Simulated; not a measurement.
# RuAs2 (CdI2 type): a single-point run

The task is a single-point run on RuAs2 (CdI2 type). The structure is shown as the input types it.

Program: an electronic-structure code. Level of theory: DFT PBE, scalar-relativistic, plane waves, PAW. These are calculated values, not measurements.

3 further runs of the same task are left out: 2 that didn't finish, 1 set aside as unsound or not needed. Runs told in other sessions of the task aren't counted.

## 1. The system as given

Symmetry: P-3m1, No. 164, trigonal system. The conventional cell has a = 3.260 Å, b = 3.260 Å, c = 5.568 Å, α = 90.00°, β = 90.00°, γ = 120.00°. Ru (site symmetry -3m) has 6 As at 2.52 Å in its first shell of neighbours. As (site symmetry 3m) has 3 Ru at 2.52 Å in its first shell of neighbours.

Coordinates:

```
CELL_PARAMETERS angstrom
3.26045 0.00000 0.00000
-1.63022 2.82363 0.00000
0.00000 0.00000 5.56803
ATOMIC_POSITIONS crystal
Ru 0.00000 0.00000 0.00000
As 0.33333 0.66667 0.30170
As 0.66667 0.33333 0.69830
```

## 2. The calculation

Contents of input.yaml:

```yaml
crystal:
  lattice:
    - [3.260446860991, 0.0, 0.0]
    - [-1.630223430496, 2.823629809308, 0.0]
    - [0.0, 0.0, 5.5680264895]
  atoms:
    - { symbol: Ru, position: [0.0, 0.0, 0.0] }
    - { symbol: As, position: [0.3333333333333, 0.6666666666667, 0.3017042893] }
    - { symbol: As, position: [0.6666666666667, 0.3333333333333, 0.6982957107] }
basis:
  ecutwfc: 420
  ecutrho_ratio: 4
kpoints:
  mp_grid: { grid: [12, 12, 6] }
hamiltonian:
  xc: pbe
scf:
  occupations: { method: gaussian, width: 0.05 }
  mixing: { algorithm: anderson, beta: 0.005, ndim: 1 }
  max_iter: 50
output:
  forces: true
  stress: true
```

Run with:

```bash
$ dft run input.yaml --threads 2 --pin off --max-ram 2662MiB --backend cpu --events-out ev --progress --plain --runs-dir out
```

**Question.** How will this run end, and is anything wrong with its input?

The run converged and reported no error. Convergence says nothing about whether the input makes sense.

Look at the input: scf.mixing.algorithm is anderson; scf.mixing.beta is 0.005; scf.mixing.ndim is 1. What could go wrong: mixing too weak. The residual crept for many cycles and then fell at once, which so weak a step can't do by itself: the program changed its mixing. Several mixing settings were changed at once, so this run can't tell how much each is to blame.

Run again and compare: delete scf.mixing.algorithm, scf.mixing.beta and scf.mixing.ndim (the default then holds).

Run times: of two timed runs behind this (inputs of 3 atoms), the shorter took 18 s of wall time and the longer 22 s, on 2 threads of Arm Neoverse V2. For example: PBE single point, 22 s. The hosts were shared, so the times are rough. The program was a development build.
